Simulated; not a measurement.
Energy ranking of Ni3O structures

Computed with an electronic-structure code, DFT PBE, scalar-relativistic, plane waves, PAW. Settings: cutoff 420 eV, Γ-centred meshes spaced at most about 0.3 Å⁻¹, and about 0.25 Å⁻¹ or finer for metals (2π included), Gaussian smearing. Spin is collinear in cells that carry moments; the others ran without spin or lost their moments.

Formation energies are uncorrected and refer to the elements' standard structures at the same level (O₂ as a molecule).

All energies are static (0 K, no zero-point motion). Only the structures computed here compete, so a lower one can exist. No Hubbard U is applied to the 3d shell of Ni. The magnetic state reached may not be the lowest.

Invented guesses were relaxed alike, and ends that match in structure, energy and magnetic state were merged. ΔE counts from the first row. Coordination counts Ni atoms around O (those within 1.25 times the shortest such distance or 1.15 times the sum of covalent radii, 1.27 where that leaves under three; a plus sign parts nearer from farther groups; the shortest distance is added where it exceeds 1.18 times the sum of covalent radii). The ends were matched against large subsets of the Crystallography Open Database and the Materials Project, so a missing match doesn't prove that a structure is unreported.

| # | reached from | type and space group | atoms | Å³/atom | coordination | ΔE (meV/atom) | gap on mesh (eV) | moments | in databases |
| --- | --- | --- | --- | --- | --- | --- | --- | --- | --- |
| 1 | Co3H type (P6_3/mmc) | P6_3/mmc (No. 194) | 8 | 10.1 | O 6 | 0 | 0.00 | opposed, 0.8 μB | no match |
| 2 | random cell | anti-ReO3, Pm-3m (No. 221) | 4 | 13.1 | O 6 | 322 | 0.00 | none | no match |
| 3 | Mn3Si type (Fm-3m) | BiF3 (D0_3), Fm-3m (No. 225) | 4 | 10.5 | O 8+6 from 2.4 Å | 560 | 0.00 | parallel, 0.9 μB | no match |
| 4 | NdHo3 type (Pm-3m) | Pm-3m (No. 221) | 4 | 10.6 | O 12 from 2.5 Å | 616 | 0.00 | parallel, 0.9 μB | no match |
| 5 | random cell | Im-3m (No. 229) | 4 | 11.4 | O 6 from 2.2 Å | 675 | 0.00 | parallel, 0.7 μB | no match |
| 6 | Nb3Ir type (Pm-3n) | Pm-3n (No. 223) | 8 | 10.7 | O 12 from 2.5 Å | 689 | 0.00 | parallel, 0.9 μB | no match |

The lowest: Space group P6_3/mmc (No. 194), hexagonal, a = 2.652 Å, c = 13.284 Å. Around Ni on a site of symmetry 3m lie 3 O at 2.05 Å, 3 Ni at 2.49 Å and 6 Ni at 2.65 Å; Ni on a site of symmetry -6m2 is surrounded by 6 Ni at 2.49 Å and 6 Ni at 2.65 Å; O is surrounded by 6 Ni at 2.05 Å. Its energy over the elements is −0.14 eV/atom. It lies below the elements, which doesn't yet make it stable against other compounds or structures. An observed structure of this formula, if there is one, may be missing.

```
Ni O
1.0
     2.65156    0.00000    0.00000
    -1.32578    2.29632    0.00000
     0.00000    0.00000   13.28356
Ni O
6 2
Direct
  0.66667 0.33333 0.35248
  0.66667 0.33333 0.64752
  0.33333 0.66667 0.50000
  0.33333 0.66667 0.85248
  0.33333 0.66667 0.14752
  0.66667 0.33333 0.00000
  0.00000 0.00000 0.75000
  0.00000 0.00000 0.25000
```

The second: Space group Pm-3m (No. 221), cubic, a = 3.738 Å. Ni is surrounded by 2 O at 1.87 Å and 8 Ni at 2.64 Å; O has 6 Ni at 1.87 Å. Counting Ni atoms around O, the first and the second both have O 6. Cells relaxed within their symmetry can be saddle points. Some candidate types were left out of the draw beforehand, so a known form may be missing.
